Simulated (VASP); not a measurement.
# CdSe: convergence, relaxation of the atoms

CdSe, P1 (no. 1), 4 atoms in the cell. R2SCAN; PAW potentials Cd, Se (PBE set). VASP 6.6.1.

Wanted: energy within 10 meV/atom; shortest distances from each atom, periodic images included within 0.02 Å.

What the run is for: geometry.

POSCAR:
```
CdSe
1.0
    4.3000000000      0.0000000000      0.0000000000
   -2.1500000000      3.7239092363      0.0000000000
    0.0000000000      0.0000000000      7.0200000000
Cd Se
2 2
Direct
    0.6664070000      0.3316850000      0.5033600000
    0.3262040000      0.6608840000     -0.0039870000
    0.6695650000      0.3323670000      0.8828480000
    0.3053670000      0.6419320000      0.3918770000
```

The series start from Plane-wave cutoff (eV): 360; k-point mesh: 4 × 4 × 2; Ionic threshold (EDIFFG): -0.01; Precision mode (PREC): Accurate; Relaxation algorithm: IBRION=2; Electronic steps between moves: NELMIN=4 ALGO=Normal. Each series keeps the choices made before it, and each single choice may use up half of a tolerance.

## Plane-wave cutoff (eV)

| Plane-wave cutoff (eV) | Energy less reference (meV/atom) | Shortest distances from each atom, periodic images included, largest deviation (Å) |
|---|---|---|
| 250 | 14 | 0.000 |
| 280 | 6 | 0.000 |
| 320 | 3 | 0.000 |
| 360 | 3 | 0.000 |
| 440 | 1 | 0.000 |
| 550 (reference) | 0 | 0.000 |

Chosen: 320, the loosest value from which every tighter one stays within half of the tolerance.

## k-point mesh

| k-point mesh | Energy less reference (meV/atom) | Shortest distances from each atom, periodic images included, largest deviation (Å) | SCF iterations | Time (s) |
|---|---|---|---|---|
| 2 × 2 × 1 | 232 | 0.025 | 120 | 120 |
| 3 × 3 × 2 | 47 | 0.005 | 111 | 150 |
| 4 × 4 × 2 | 10 | 0.002 | 117 | 250 |
| 5 × 5 × 3 | 2 | 0.001 | 118 | 390 |
| 6 × 6 × 3 (reference) | 0 | 0.000 | 118 | 586 |

Chosen: 5 × 5 × 3.

## Ionic threshold (EDIFFG)

| Ionic threshold (EDIFFG) | Energy less reference (meV/atom) | Shortest distances from each atom, periodic images included, largest deviation (Å) |
|---|---|---|
| -0.1 | 0 | 0.015 |
| -0.05 | 0 | 0.003 |
| -0.02 | 0 | 0.002 |
| -0.01 | 0 | 0.002 |
| -0.005 | 0 | 0.000 |
| -0.002 (reference) | 0 | 0.000 |

Chosen: -0.05.

## Precision mode (PREC)

| Precision mode (PREC) | Energy less reference (meV/atom) | Shortest distances from each atom, periodic images included, largest deviation (Å) |
|---|---|---|
| Normal | 1 | 0.001 |
| Accurate (reference) | 0 | 0.000 |

Chosen: Normal.

## Relaxation algorithm

| Relaxation algorithm | Energy less reference (meV/atom) | Shortest distances from each atom, periodic images included, largest deviation (Å) |
|---|---|---|
| IBRION=2 | 0 | 0.000 |
| IBRION=2 POTIM=0.2 | 0 | 0.002 |
| IBRION=2 POTIM=0.8 | 0 | 0.002 |
| IBRION=1 | 0 | 0.003 |
| IBRION=1 POTIM=0.2 | 0 | 0.005 |
| IBRION=1 POTIM=0.3 NFREE=9 | 0 | 0.004 |
| IBRION=3 POTIM=0.2 SMASS=0.4 | 0 | 0.006 |
| IBRION=3 POTIM=0.3 | 0 | 0.009 |

Chosen: IBRION=1; it ran faster than the first row here, though the host's load varied.

## Electronic steps between moves

| Electronic steps between moves | Energy less reference (meV/atom) | Shortest distances from each atom, periodic images included, largest deviation (Å) | SCF iterations |
|---|---|---|---|
| NELMIN=4 ALGO=Normal | 0 | 0.000 | 79 |
| ALGO=Normal | 0 | 0.000 | 79 |
| NELMIN=4 MAXMIX=40 ALGO=Normal | 0 | 0.000 | 80 |
| NELMIN=4 ALGO=Fast | 0 | 0.000 | 84 |
| NELMIN=4 MAXMIX=40 ALGO=Fast | 0 | 0.000 | 85 |

Chosen: NELMIN=4 ALGO=Normal.

## All choices together

| Input | Energy less reference (meV/atom) | Shortest distances from each atom, periodic images included, largest deviation (Å) |
|---|---|---|
| the program's defaults (naive) | 17 | 0.003 |
| chosen settings | 5 | 0.005 |
| reference settings throughout | 0 | 0.000 |

The tolerance is met.

## The input

INCAR:
```
ALGO = Normal ; EDIFF = 1E-7
EDIFFG = -0.05 ; EFERMI = MIDGAP
ENCUT = 320 ; GGA_COMPAT = F
IBRION = 1 ; ISIF = 2
ISMEAR = 0 ; KPAR = 2
LASPH = T ; LCHARG = F
LMIXTAU = T ; LREAL = F
LWAVE = F ; METAGGA = R2SCAN
NELM = 120 ; NELMIN = 4
NSW = 120 ; PREC = Normal
SIGMA = 0.03
```

KPOINTS:
```
Automatic mesh
0
Gamma
  5 5 3
  0 0 0
```

Commands:
```
cat potpaw_PBE.64/Cd/POTCAR potpaw_PBE.64/Se/POTCAR > POTCAR
mpirun -np 2 vasp_std > vasp.out
```

The chosen input took VASP 6.6.1 126 s on 2 cores (Intel Xeon 6975P-C (Granite Rapids)), a shared host.

## An input that fails: force threshold below the noise of the forces (with PREC = Low)

It ends without the result that was asked for.

Changes against the starting input:
```
- NSW = 120
- PREC = Accurate
- EDIFF = 1e-07
- NELM = 120
- EDIFFG = -0.01
- NELMIN = 4
+ NSW = 30
+ PREC = Low
+ EDIFF = 0.001
+ NELM = 86
+ EDIFFG = -0.0001
```
